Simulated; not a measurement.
Method: PBE, scalar-relativistic; collinear spin; PAW, 420 eV, 10×10×8 k-mesh, Gaussian smearing of 0.05 eV; PAW files: the program's generated set soft_2.

A crystal of composition XF2, relaxed at this level of theory, gives this pattern between 10° and 80°.

Cu Kα1 powder pattern (kinematic, no thermal factors).
2θ (°) (relative intensity): 17.13 (94), 26.29 (62), 31.55 (100), 34.66 (9), 44.02 (51), 46.40 (28), 49.81 (35), 53.07 (3), 54.11 (9), 57.19 (18), 59.19 (13), 60.17 (20), 65.87 (15), 73.11 (6), 73.12 (2), 73.99 (7), 76.62 (16), 79.22 (9), 79.23 (8)

Problem. Which lattice and cell does the pattern come from?

Solution. Trigonal, space group P-3m1 (No. 164), a = 3.911 Å, b = 3.911 Å, c = 5.173 Å, α = 90.00°, β = 90.00°, γ = 120.00°. The line positions fix the lattice at most, not the space group, and lines under 1 % of the strongest aren't listed; this is the group of the computed cell.

The calculation on XF2, where X is one element, gave:

- Band gap: zero (metallic)
- Density of states at the Fermi level: about 0.09 states/(eV·atom) (so small a value isn't resolved on this mesh)
- Magnetic state: ferromagnetic
- Site spin moments: X 6.69 μB
- Spin moment of the cell: 6.98 μB
- f electrons (orthogonalised atomic orbitals): X 6.97
- Formation energy from the elements (0 K, uncorrected): -3.59 eV/atom

Sites: X on 1a, F on 2d.

Problem. Which element is X?
A. Tb
B. Pm
C. Eu
D. Sm

Solution. C. X is Eu, so the compound is EuF2.

This is a trial structure; measured cells of the compound in the Crystallography Open Database are in space group Fm-3m.

Without a U or exact exchange the f states pile up at the Fermi level, so the metal found here may be the functional's error. Scalar-relativistic only: spin–orbit splittings of the heavy atoms' levels are missing. The run wasn't fully tested for a lower electronic state. Site moments are of spin, integrated over atomic spheres.

Run times: 7 of the runs behind this (inputs of 3 atoms) took 89 s to 3 min of wall time each (median 2.7 min), on 2 threads (processor not recorded). Launch command: `dft run input.yaml --threads 2 --pin off --max-ram 2662MiB --backend cpu --events-out ev --progress --plain --runs-dir out`. The program was a development build.
